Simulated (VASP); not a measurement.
# H₂Te: screened Coulomb integrals of an active space by constrained RPA

H₂Te, molecule in box, 3 atoms in the cell. PBE, constrained RPA for the effective Coulomb interaction; PAW potentials Te_GW, H_GW (PBE set).

Target states: HOMO and LUMO; Empty bands asked for: 320; Cutoff of the response function (eV): 180.

## Input

INCAR.step1:
```
SYSTEM = TeH2
ALGO = Normal
EDIFF = 1E-7
ENCUT = 420
GGA = PE
ISMEAR = -1
LASPH = .TRUE.
LCHARG = .FALSE.
LWAVE = .TRUE.
NELM = 150
PREC = Accurate
SIGMA = 0.02
```

INCAR.step2, as INCAR.step1 but for:
```
- ALGO = Normal
- NELM = 150
+ ALGO = Exact
+ LOPTICS = .TRUE.
+ NBANDS = 324
+ NELM = 1
```

INCAR.step3:
```
SYSTEM = TeH2
ALGO = CRPA
ENCUT = 420
ENCUTGW = 180
GGA = PE
ISMEAR = -1
LASPH = .TRUE.
LCHARG = .FALSE.
LOCALIZED_BASIS = BLOCH
LWAVE = .FALSE.
NBANDS = 324
NCRPA_BANDS = 4 5
NTARGET_STATES = 4 5
PREC = Accurate
PRECFOCK = Fast
SIGMA = 0.02
```

KPOINTS:
```
k-points
0
Gamma
  1 1 1
```

POSCAR:
```
TeH2
1.0
    7.4200000000      0.0000000000      0.0000000000
    0.0000000000      7.9200000000      0.0000000000
    0.0000000000      0.0000000000      6.8000000000
Te H
1 2
Direct
    0.5957277700      0.4162184300      0.5581029400
    0.5516172500      0.6211679300      0.5591470600
    0.4042722300      0.3788320700      0.4408529400
```

Commands (each step's output is kept before the next begins):
```
cat potpaw_PBE.64/Te_GW/POTCAR potpaw_PBE.64/H_GW/POTCAR > POTCAR
cp INCAR.step1 INCAR
mpirun -np 4 vasp_std > vasp.out
cp INCAR.step2 INCAR
mpirun -np 4 vasp_std > vasp.out
cp INCAR.step3 INCAR
mpirun -np 4 vasp_std > vasp.out
```

## Result

- Screened Coulomb integral, mean over all pairs of target states (eV): 6.01
- Bare Coulomb integral, mean over all pairs (eV): 7.58
- Screened exchange between different states, mean (eV): 0.14
- Bare exchange between different states, mean (eV): 0.20

Target levels:

| Band | Energy (eV) | Occupation |
|---|---|---|
| 4 | -4.49 | 1.00 |
| 5 | -0.69 | 0.00 |

Screened density-density integrals (eV):

| Band | 4 | 5 |
|---|---|---|
| 4 | 7.69 | 5.44 |
| 5 | 5.44 | 5.48 |

Screened exchange integrals (eV):

| Band | 4 | 5 |
|---|---|---|
| 4 | 7.69 | 0.14 |
| 5 | 0.14 | 5.48 |

Bare density-density integrals (eV):

| Band | 4 | 5 |
|---|---|---|
| 4 | 10.22 | 6.70 |
| 5 | 6.70 | 6.72 |

Limits: another level lies only 0.05 eV from the targets, so small changes of the settings can swap it in.

VASP 6.6.1 took 176 s on 4 cores (Intel Xeon 6975P-C (Granite Rapids)), a shared host.
